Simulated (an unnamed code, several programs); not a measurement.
NaTlS₂ as one 4-atom ordering (R3m) on the zincblende lattice, relaxed with PBE in the unnamed code (plane waves, PAW): space group R3m (No. 160), trigonal; conventional cell a = 4.289 Å, c = 22.232 Å, 29.52 Å³ an atom. Around Na lie 4 S at 2.66–2.89 Å; around Tl lie 4 S at 2.42–2.72 Å; around S lie 1 Tl at 2.42 Å and 3 Na at 2.66 Å; around S lie 3 Tl at 2.72 Å and 1 Na at 2.89 Å. The cell was then scaled with its shape and fractional coordinates held, which makes it stiffer than a relaxed compression. Note: simulated data, non-magnetic, for a generated structure that need not be the stable one.

```
V (Å³/atom)  E (meV/atom)
     27.750         12.62
     29.522          0.00
     30.407          2.60
     31.293          9.91
```

(1) Pass a cubic E = c₀ + c₁u + c₂u² + c₃u³, with u = V − 29.743 Å³, through these points.

(2) Where is the minimum, and what bulk modulus follows?

(3) Predict the energy and the pressure at the withheld volume, 28.636 Å³.

Answers

(1) c₀ = 0.16, c₁ = +1.489, c₂ = 3.442, c₃ = -0.2219 (meV and Å³).

(2) dE/du = 0 at u = -0.212, so V₀ = 29.53 Å³. B = V₀ d²E/dV² = 29.53 × (2c₂ + 6c₃u) = 29.53 × 7.167 = 212 meV/Å³, and 1 meV/Å³ is 0.16022 GPa: 34 GPa. A third-order Birch-Murnaghan fit to all five points gives 29.53 Å³ and 34 GPa.

(3) With u = -1.107: E ≈ 3.03 meV and P = −dE/dV ≈ +1.11 GPa. The run gives 2.99 meV and, from its stress, +1.11 GPa.

Time and hardware: 5 of the runs behind this (PBE single point; inputs of 4 atoms) needed 3.8 to 4.6 s of wall time each (median 4.3 s), on 2 threads of Arm Neoverse V1. Launch command: `dft run input.yaml --threads 2 --pin off --max-ram 2764MiB --backend cpu --events-out ev --progress --plain --runs-dir out`. The hosts were shared with other jobs. The unnamed code was a development build.
